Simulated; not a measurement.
In ErN (rock salt type) the Er atom of the primitive cell, with all its periodic images, is moved by 0.02 Å along x.

```xyz
2
Lattice="0.0000 2.4200 2.4200 2.4200 0.0000 2.4200 2.4200 2.4200 0.0000" Properties=species:S:1:pos:R:3 pbc="T T T"
Er    0.0200    0.0000    0.0000
N     2.4200    2.4200    2.4200
```

Computed with PBE, plane waves, PAW datasets (generated soft set 1).

Cutoff 420 eV; k-mesh 8×8×8 Γ-centred; Fermi–Dirac smearing of 0.1 eV; no spin polarisation; no spin–orbit coupling.

Question: What force results, and what does it mean for the zone-centre vibration?

Answer: The force on it along the displacement is -0.0621 eV/Å, a force constant of 3.11 eV/Å². With the reduced mass of 12.92 u the zone-centre optical mode lies at 256 cm⁻¹ (7.66 THz) in this finite-step estimate.

```tsv
atom	Fx (eV/Å)	Fy (eV/Å)	Fz (eV/Å)
Er1	-0.0621	0.0000	0.0000
N2	0.0621	0.0000	0.0000
```

The k-mesh is modest, so these values aren't fully converged in k. The open f shell is treated without spin here, so this is a model state and not the ground state.
